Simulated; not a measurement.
Theory: DFT PBE, scalar-relativistic, plane waves, PAW. All cells share a 420 eV cutoff and Γ-centred k meshes spaced at most about 0.3 Å⁻¹ (2π included). No spin polarisation in the final relaxations.

These are static total energies at zero pressure.

Two relaxed structures of GeI2:

A.

```cif
data_structure
_symmetry_space_group_name_H-M 'P6_3/mmc'
_symmetry_Int_Tables_number 194
_cell_length_a 4.1670
_cell_length_b 4.1670
_cell_length_c 16.3350
_cell_angle_alpha 90.000
_cell_angle_beta 90.000
_cell_angle_gamma 120.000
_cell_volume 245.63
loop_
_atom_site_label
_atom_site_type_symbol
_atom_site_symmetry_multiplicity
_atom_site_Wyckoff_symbol
_atom_site_fract_x
_atom_site_fract_y
_atom_site_fract_z
_atom_site_occupancy
Ge1 Ge 2 c 0.33333 0.66667 0.25000 1
I1 I 4 f 0.33333 0.66667 0.63251 1
```

B.

```cif
data_structure
_symmetry_space_group_name_H-M 'Cmcm'
_symmetry_Int_Tables_number 63
_cell_length_a 13.3046
_cell_length_b 7.8730
_cell_length_c 7.7846
_cell_angle_alpha 90.000
_cell_angle_beta 90.000
_cell_angle_gamma 90.000
_cell_volume 815.41
loop_
_atom_site_label
_atom_site_type_symbol
_atom_site_symmetry_multiplicity
_atom_site_Wyckoff_symbol
_atom_site_fract_x
_atom_site_fract_y
_atom_site_fract_z
_atom_site_occupancy
Ge1 Ge 4 c 0.50000 0.38638 0.25000 1
I1 I 8 e 0.85402 0.00000 0.00000 1
```

Question: Which would you expect to be lower, and how large is the difference?

Answer: A is lower, by 68 meV/atom. A has the 2H molybdenite type, space group P6_3/mmc (No. 194), 40.9 Å³/atom and a gap of 2.00 eV on its mesh; B has space group Cmcm (No. 63), 68.0 Å³/atom and a gap of 1.93 eV. Counting I atoms around Ge (those within 1.25 times the shortest such distance or 1.15 times the sum of covalent radii; the shortest distance is added where it is long for a bond), A has Ge 6 from 3.1 Å and B has Ge 4. Both come from invented guesses. The part of the Crystallography Open Database at hand lists GeI2 in space groups No. 164, 187; no cell shown has one of them.

Weakly bound directions are ill-defined at this level, which has no dispersion term (P6_3/mmc, Cmcm), and this can change margins and order among such cells. Spin–orbit coupling, which can matter for I, is left out. Kohn–Sham gaps at this level usually fall short of measured ones. The missing spin–orbit coupling can work the other way here. Cells relaxed within their symmetry can be saddle points.

Of two of the runs behind this (PBE cell relaxation; inputs of 6 atoms), the shorter needed 70 s of wall time and the longer 2.2 min, on one thread of Arm Neoverse V1 or Arm Neoverse V2. Launch command: `dft run input.yaml --threads 1 --pin off --max-ram 2560MiB --backend cpu --events-out ev --progress --plain --runs-dir out`. The hosts were shared, so the times are rough. The program was a development build.
